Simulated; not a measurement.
All numbers below come from DFT PBE, scalar-relativistic, plane waves, PAW. All cells share a 420 eV cutoff and Γ-centred k meshes spaced at most about 0.3 Å⁻¹ (2π included). No spin polarisation.

Each guess is relaxed in cell and atoms at zero pressure, on a coarse mesh first where it starts far from rest and then on a converged one. The steps can't lower the symmetry of the start, but it can rise. Energies are static (0 K, no zero-point motion).

Two unrelaxed guesses for Pd₂PtS₆:

A.

```
Pd Pt S
1.0
     3.20597    1.85097    5.26453
    -3.20597    1.85097    5.26453
     0.00000   -3.70193    5.26453
Pd Pt S
2 1 6
Direct
  0.83333 0.83333 0.83333
  0.16667 0.16667 0.16667
  0.50000 0.50000 0.50000
  0.09100 0.42433 0.75767
  0.42433 0.75767 0.09100
  0.75767 0.09100 0.42433
  0.90900 0.57567 0.24233
  0.24233 0.90900 0.57567
  0.57567 0.24233 0.90900
```

B.

```
Pd Pt S
1.0
     3.20597    1.85097    5.26453
    -3.20597    1.85097    5.26453
     0.00000   -3.70193    5.26453
Pd Pt S
2 1 6
Direct
  0.66667 0.66667 0.66667
  0.33333 0.33333 0.33333
  0.00000 0.00000 0.00000
  0.58333 0.25000 0.91667
  0.25000 0.91667 0.58333
  0.91667 0.58333 0.25000
  0.41667 0.75000 0.08333
  0.08333 0.41667 0.75000
  0.75000 0.08333 0.41667
```

Question: Do they relax into the same structure? If not, which is lower?

Answer: Yes. Both fall into one structure. A: R-3 at 20.8 Å³/atom → R-3 at 23.0 Å³/atom; B: R-3 at 20.8 Å³/atom → R-3 at 23.0 Å³/atom. Conventional cell: a = 6.171 Å, c = 18.854 Å. Pd has 6 S at 2.40 Å; Pt is surrounded by 6 S at 2.40 Å; around S lie 1 Pt at 2.40 Å and 2 Pd at 2.40 Å.

Space group R-3:H (No. 148). a = 6.171 Å, b = 6.171 Å, c = 18.854 Å, α = 90.00°, β = 90.00°, γ = 120.00°
```json
{"atom": "Pd", "site": "6c", "symmetry": "3.", "x": "0.3333", "y": "0.6667", "z": "0.0000"}
{"atom": "Pt", "site": "3a", "symmetry": "-3.", "x": "0.0000", "y": "0.0000", "z": "0.0000"}
{"atom": "S", "site": "18f", "symmetry": "1", "x": "0.3331", "y": "0.3330", "z": "0.0655"}
```

Cells without such a test can be saddle points. Shaken at random and relaxed again, the end of A came back. No dispersion correction is applied, so the spacing and binding between layers, chains or molecules are poorly described. These runs have no spin–orbit coupling, which can matter for Pt.
